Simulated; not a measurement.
# NiO, all-electron reference calculation

This is model NiO built from a simple cubic array of dimers (box 2.5 bond lengths wide) and then distorted.

PBE on full-potential LAPW: scalar relativity, no spin–orbit coupling, point nuclei. Occupations are Fermi–Dirac at 0.15 eV on a coarse k-mesh, 2×2×2 (shift 0.5, 0.5, 0.5 mesh steps); the results hold for that mesh. For a metal, stress, forces and moments on so few k-points can be far from the converged ones. No spin polarisation. So it leaves out the moments that atoms of Ni often carry. Labels count atoms in the order given.

Extended XYZ with forces in eV/Å (energy in eV, pressure in GPa):

```xyz
2
Lattice="3.9543 0.0675 0.0611 0.0675 4.0092 0.0420 0.0611 0.0420 3.7928" Properties=species:S:1:pos:R:3:forces:R:3 pbc="T T T" free_energy=-43426.5008 pressure=-1.12
Ni    3.4363    2.3863    0.4718   -1.2116   -1.4357   -1.3374
O     4.2971    3.3853    1.3530    1.2116    1.4357    1.3374
```

Stress (GPa; xx, yy, zz, yz, xz, xy; compression positive): -1.03, -0.42, -1.89, 4.02, 3.39, 3.73.

**Question.** Switch to r2SCAN by all-electron PAW datasets generated for the cell without frozen cores, scalar-relativistic, point nucleus, all else held.

**Answer.** Beside PBE, the pressure goes down by 1.62 GPa to -2.74 GPa, and the forces move by 0.432 eV/Å (r.m.s. over the atoms).

```json
{"atom": "Ni1", "Fx (eV/Å)": "-0.973", "Fy (eV/Å)": "-1.156", "Fz (eV/Å)": "-1.111"}
{"atom": "O2", "Fx (eV/Å)": "0.973", "Fy (eV/Å)": "1.156", "Fz (eV/Å)": "1.111"}
```

**Question.** Now LDA (PW92) by all-electron full-potential LAPW, scalar-relativistic, point nucleus at the same geometry. How do the results move?

**Answer.** Compared with PBE, the pressure decreases by 2.74 GPa to -3.86 GPa, and the forces move by 1.030 eV/Å (r.m.s. over the atoms).

```json
{"atom": "Ni1", "Fx (eV/Å)": "-0.646", "Fy (eV/Å)": "-0.783", "Fz (eV/Å)": "-0.775"}
{"atom": "O2", "Fx (eV/Å)": "0.646", "Fy (eV/Å)": "0.783", "Fz (eV/Å)": "0.775"}
```
